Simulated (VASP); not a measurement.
Here is a VASP 6.6.1 calculation.

INCAR

```
SYSTEM = Ti2Ni
PREC = Accurate
ENCUT = 520
EDIFF = 1E-7
ISMEAR = 1
SIGMA = 0.001
LREAL = .FALSE.
LASPH = .TRUE.
NELM = 60
ALGO = Normal
ISIF = 2
LWAVE = .FALSE.
LCHARG = .TRUE.
GGA = PE
LELF = .TRUE.
LVHAR = .TRUE.
NBANDS = 24
```

Contents of KPOINTS:

```
regular mesh
0
G
  5 5 5
  0 0 0
```

The input POSCAR:

```
Ti2Ni
1.0
    0.0000000000      2.8593070000      2.8593070000
    2.8593070000      0.0000000000      2.8593070000
    2.8593070000      2.8593070000      0.0000000000
Ni Ti
1 2
Direct
    0.0000000000      0.0000000000      0.0000000000
    0.2500000000      0.2500000000      0.2500000000
    0.7500000000      0.7500000000      0.7500000000
```

Potentials or basis: VASP PAW PBE potentials, release 64 (Ni, Ti_sv).

Run with:

```bash
$ cat potpaw_PBE.64/Ni/POTCAR potpaw_PBE.64/Ti_sv/POTCAR > POTCAR
$ mpirun -np 1 vasp_std > vasp.out
```

Task: Estimate the pressure.

Result: 8.9 GPa.

Task: Estimate the band gap on the k mesh.

Result: None (metal or under the smearing width).

Caveat: the k mesh is coarse (spacing up to 0.38 Å⁻¹), so the values aren't converged. Spin polarisation is off, so any magnetic state and its effect on volume and gap are missing.

Cost: the PBE single point behind this (3 atoms in its input) took 11 s of wall time on one MPI rank of AMD EPYC 9R45 (Zen 5). The host was shared, so the time is rough.
